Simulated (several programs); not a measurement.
**Many methods on one cell: MoSe2 (3R-MoS2 type)**

MoSe2, 3R-MoS2 type, relaxed with r2SCAN+rVV10 in the unnamed code, was computed with several methods. Space group R3m (No. 160), trigonal; a = 3.308 Å, c = 19.599 Å in the conventional setting, 20.64 Å³ an atom. Mo is surrounded by 6 Se at 2.53 Å; Se is surrounded by 3 Mo at 2.53 Å. No spin polarisation and no zero-point or thermal motion; the cell was built from a prototype and may be hypothetical.

Space group R3m:H (No. 160). a = 3.308 Å, b = 3.308 Å, c = 19.599 Å, α = 90.00°, β = 90.00°, γ = 120.00°
```csv
atom,site,symmetry,x,y,z
Mo,3a,3m,0.0000,0.0000,0.0000
Se,3a,3m,0.3333,0.6667,0.2488
Se,3a,3m,0.6667,0.3333,0.0845
```

Gaps and times are for a single point on this cell; volume and bulk modulus come from each method's own relaxation or energy curve at fixed shape, which is too stiff where a cell has free coordinates or axes. Times are rough, from shared hosts (Arm Neoverse V2; Intel Xeon Platinum 8375C CPU @ 2.90GHz), and each method has its own mesh and cell size. A double dagger marks a value from a curve with shape and coordinates held. PM7 (MOPAC), GFN1-xTB (tblite), GFN2-xTB (tblite) treat a cluster of cells at its zone centre, which samples few k points: where these miss a band edge, the gap comes out too large for that reason alone. Gaps from k meshes are read at a limited set of points (mesh, symmetry points, PBE's band edges), so each method's own least gap may be somewhat smaller. xTB and the PM methods were fitted mostly to molecules, and can miss a solid's gap by electronvolts. Minimal bases can be far off for gaps. Times of the plane-wave ladder aren't listed, since it ran on unlike processors and cards. Curves at held shape can't give the bulk modulus of a layered or molecular crystal, so none is listed. GLLB-SC's gap includes the derivative discontinuity. G0W0 is at finite bands, cutoff and mesh. d marks a direct gap, i an indirect one (no mark: not told apart), a dash a value that wasn't computed or didn't pass its checks.

| method | kind | gap (eV) | own volume (Å³/atom) | bulk modulus (GPa) | atoms computed | processor time |
| --- | --- | --- | --- | --- | --- | --- |
| PBE-D3(BJ) | semilocal | – | 19.70 | – | 3 | – |
| r2SCAN+rVV10 | semilocal | – | 20.64 | – | 3 | – |
| PBE-D4 | semilocal | – | 19.85 | – | 3 | – |
| light PBE (260 eV and a coarse mesh) | light plane-wave | 0.92 i | – | – | 3 | 1.9 s |
| GFN1-xTB (tblite) | tight binding | 1.34 | 21.92‡ | – | cluster | – |
| GFN2-xTB (tblite) | tight binding | 1.27 | – | – | cluster | – |
| LDA | semilocal | 0.85 i | – | – | 3 | – |
| PBE | semilocal | 0.90 i | – | – | 3 | – |
| PBE/SZV (CP2K) | small basis | 0.66 i | – | – | 3 | – |
| PBE/single zeta (GPAW) | small basis | 1.00 i | – | – | 3 | – |
| r2SCAN | semilocal | 1.02 i | – | – | 3 | – |
| PBE+SOC | semilocal | 0.88 i | – | – | 3 | – |
| GLLB-SC (GPAW) | model potential | 1.42 | – | – | 3 | – |
| PBE/DZVP (CP2K) | small basis | 0.91 i | 21.25‡ | – | 3 | – |
| PM7 (MOPAC) | semi-empirical | 3.05 | – | – | cluster | – |
| PBE0 | hybrid | 2.07 i | – | – | 3 | – |
| HSE06 | hybrid | 1.41 i | – | – | 3 | – |
| G0W0@PBE (210 eV screening cutoff) | many-body | 1.30 | – | – | 3 | – |

Against HSE06 (1.41 eV) and with closed or daggered gaps left aside, the nearest gap at the points sampled is that of GLLB-SC (GPAW) (+0.01 eV) and the farthest that of PM7 (MOPAC) (+1.64 eV). HSE06 is only a yardstick of convenience, and nearness to it can be luck.

Only the rows marked +SOC include spin-orbit coupling.
